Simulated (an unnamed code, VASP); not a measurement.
## Two plane-wave programs on Si

```
Si
1.0
     3.84919    0.00000    0.00000
     0.00000    5.44358    0.00000
     0.00000    0.00000    3.87785
Si
4
Direct
  0.00000 0.00050 0.00000
  0.50000 0.50050 0.50000
  0.00000 0.24950 0.50000
  0.50000 0.74950 0.00000
```

Alike in both runs: functional PBE; k mesh 10 × 8 × 10; occupations gaussian, width 0.02 eV; no spin polarisation.

The unnamed code relaxed the structure, and its values are those at the end. VASP's run is a single point on that final structure, the one shown.

|  | VASP | unnamed code |
| --- | --- | --- |
| version | VASP 6.6.1 | unnamed code |
| potentials or method | VASP PAW PBE potentials, release 64 (Si) | scalar-relativistic, plane waves, PAW |
| plane-wave cutoff (eV) | 520 | 420 |
| valence electrons in the cell | 16 | 16 |

VASP gave:

```
gap on the k mesh at the Fermi level (eV) : 0.55
least direct gap on the mesh (eV)         : 0.64
pressure (GPa)                            : 0.6
```

Question: Which values does the unnamed code return?

Answer: gap on the k mesh at the Fermi level (eV): 0.55; least direct gap on the mesh (eV): 0.64; pressure (GPa): 0.7.

A k mesh can miss the band edges. PBE gaps usually lie below the measured ones, often by a third to a half.

Cost of the runs:

- unnamed code: 5.8 s of wall time on 4 threads of an Intel Xeon Platinum 8488C (Sapphire Rapids), started by `dft run input.yaml --threads 4 --pin off --max-ram 10240MiB --backend cpu --events-out ev --progress --plain --runs-dir out`.

Each time is that of a single run on a host shared with other jobs, which can slow it. The unnamed code's time covers its whole relaxation, of 4 steps. The unnamed code was a development build.
